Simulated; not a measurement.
**Relaxing tungsten (beta-Sn type)**

All numbers below come from DFT, RPBE, plane waves (420 eV) with PAW, scalar-relativistic. (PAW data from PBE, frozen cores regenerated.)

k-point mesh 13×13×9, Fermi-Dirac smearing 0.1 eV, no spin polarisation. Cell and atoms relax.

Starting structure:

```yaml
crystal:
  lattice:
    - [-2.47918, 2.47918, 1.35363]
    - [2.47918, -2.47918, 1.35363]
    - [2.47918, 2.47918, -1.35363]
  atoms:
    - { symbol: W, position: [0.00000, 0.00000, 0.00000] }
    - { symbol: W, position: [0.75000, 0.25000, 0.50000] }
```

Question: The pressure at the start is 18.5 GPa. By how much does the volume change?

Answer: From 16.64 to 16.69 Å³ per atom, 0.3 %. The final cell has a = 2.707 Å, b = 5.414 Å, c = 9.110 Å.

The cell has left the beta-Sn structure type; it ends in Fddd.

Question: How much energy does the relaxation gain?

Answer: 905.2 meV per atom.

Path of the relaxation (the plane waves are chosen anew near the end, which can shift the energy a little):

```tsv
step	E − E(final) (meV/atom)	V (Å³/atom)	P (GPa)	max force (eV/Å)
0	905.20	16.640	18.53	0.000
1	858.57	18.786	-9.97	0.003
2	827.89	17.993	-1.46	0.003
3	824.16	17.841	0.39	0.005
4	736.40	17.714	0.67	0.010
5	541.10	17.502	0.08	0.013
6	305.36	17.196	-0.37	0.001
7	124.00	16.735	2.33	0.002
8	35.70	16.539	1.37	0.000
9	32.88	16.585	-0.14	0.003
10	32.79	16.577	0.01	0.001
11	32.79	16.578	-0.01	0.000
12	5.31	16.578	2.27	0.000
13	0.74	16.653	0.68	0.024
14	0.06	16.690	-0.05	0.001
15	0.05	16.687	0.00	0.000
16	0.00	16.687	0.00	0.000
```

The k-point mesh keeps fewer symmetry operations than the starting structure has, so the cell can leave it.

Time and hardware: the RPBE relaxation behind this (2 atoms in its input) took 1.7 min on 2 threads of Intel Xeon Platinum 8259CL (Skylake/Cascade Lake). The host was shared, so the time is rough. The program was a development build.
